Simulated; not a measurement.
## KTl3In3: from a guess to a relaxed structure

Theory: DFT PBE, scalar-relativistic, plane waves, PAW. Cutoff 420 eV, Gaussian smearing, Γ-centred meshes. Cell and atoms relax first on a coarse mesh, the cell is then made exact in the group found at 0.06 to 0.08 Å, and last on a converged mesh; the steps can't lower the symmetry of their start. No spin polarisation.

The cell of KTl3In3 is invented: random cell by space group and Wyckoff sites (P6/mmm, No. 191). Its size is a rough estimate.

Space group P6/mmm (No. 191). a = 6.356 Å, b = 6.356 Å, c = 6.746 Å, α = 90.00°, β = 90.00°, γ = 120.00°
| atom | site | symmetry | x | y | z |
| --- | --- | --- | --- | --- | --- |
| K | 1a | 6/mmm | 0.0000 | 0.0000 | 0.0000 |
| Tl | 3g | mmm | 0.5000 | 0.0000 | 0.5000 |
| In | 1b | 6/mmm | 0.0000 | 0.0000 | 0.5000 |
| In | 2c | -6m2 | 0.3333 | 0.6667 | 0.0000 |

Formation energies are uncorrected and refer to the elements' standard structures at the same level.

Task: Describe the relaxed structure.

Result: The symmetry stays P6/mmm (No. 191). The volume per atom grows by 1.2 %, from 33.7 to 34.1 Å³. The shortest distance goes from 3.18 Å (Tl–In and Tl–Tl) to 3.18 Å (K–In). Conventional cell: a = 6.589 Å, c = 6.352 Å. K has 2 In at 3.18 Å and 6 In at 3.80 Å; Tl has 4 Tl at 3.29 Å, 2 In at 3.29 Å and 4 In at 3.70 Å; In on a site of symmetry 6/mmm has 2 K at 3.18 Å and 6 Tl at 3.29 Å; In on a site of symmetry -6m2 has 6 Tl at 3.70 Å, 3 In at 3.80 Å and 3 K at 3.80 Å.

Space group P6/mmm (No. 191). a = 6.589 Å, b = 6.589 Å, c = 6.352 Å, α = 90.00°, β = 90.00°, γ = 120.00°
```csv
atom,site,symmetry,x,y,z
K,1a,6/mmm,0.0000,0.0000,0.0000
Tl,3g,mmm,0.5000,0.0000,0.5000
In,1b,6/mmm,0.0000,0.0000,0.5000
In,2c,-6m2,0.3333,0.6667,0.0000
```

Task: How does it come out in energy, and is it a metal?

Result: The energy over the elements is +0.10 eV/atom. The gap on the 6×6×6 mesh of the 7-atom cell is 0 eV (a metal).

The separate elements lie lower, so it is unstable against them.

The last run used Gaussian smearing of 0.10 eV. These runs have no spin–orbit coupling, which can matter for Tl. A structure relaxed within its symmetry needn't be a true minimum. Another cell of the same search, in Pm, lies 146 meV/atom lower, so this cell isn't the stable form at this level.

Time and hardware: 3 of the runs behind this (PBE cell relaxation; inputs of 7 atoms) took 12 s to 8.5 min of wall time each, on one thread of Intel Xeon 6975P-C (Granite Rapids). Launch command: `dft run input.yaml --threads 1 --pin off --max-ram 2560MiB --backend cpu --events-out ev --progress --plain --runs-dir out`. The hosts were shared, so the times are rough. The program was a development build.
